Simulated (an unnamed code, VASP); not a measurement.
Two plane-wave programs on SrTe

```xyz
2
Lattice="-0.0813 3.3528 3.3528 3.3528 -0.0813 3.3528 3.2715 3.2715 0.0000" Properties=species:S:1:pos:R:3 pbc="T T T"
Sr    0.0000    0.0000    0.0000
Te    3.2715    3.2715    3.3528
```

Change from the starting cell: shear_xy strain -4.8%.

Alike in both runs: task single point; functional r2SCAN; k mesh 6 × 6 × 6; no spin polarisation.

|  | VASP | unnamed code |
| --- | --- | --- |
| version | VASP 6.6.1 | unnamed code |
| potentials or method | VASP PAW PBE potentials, release 64 (Sr_sv, Te) | plane waves, PAW |
| plane-wave cutoff (eV) | 520 | 500 |
| occupations | gaussian, width 0.01 eV | fixed |
| valence electrons in the cell | 16 | 26 |

VASP gave:

| Item | Value |
| --- | --- |
| gap on the k mesh at the Fermi level (eV) | 2.00 |
| pressure (GPa) | 0.1 |
| largest component of the traceless stress (GPa) | 0.80 |

Estimate the unnamed code's values.

gap on the k mesh at the Fermi level (eV): 2.03; pressure (GPa): 0.0; largest component of the traceless stress (GPa): 0.80.

The two sets of potentials don't hold the same shells in valence.

Caveats: the PAW data sets were made with another functional, which shifts forces and pressure a little (VASP); spin-orbit coupling is left out, which moves the levels of the heavy elements. A k mesh can miss the band edges.

Cost of the runs:

- unnamed code: 8 s of wall time on 4 threads (processor not recorded), started by `dft run input.yaml --threads 4 --pin off --max-ram 3686MiB --backend cpu --events-out ev --progress --plain --runs-dir out`.

Each run was timed once on a host shared with other jobs, which can slow it. A time includes anything else that the run computed. The unnamed code was a development build. These times show the scale of the cost.
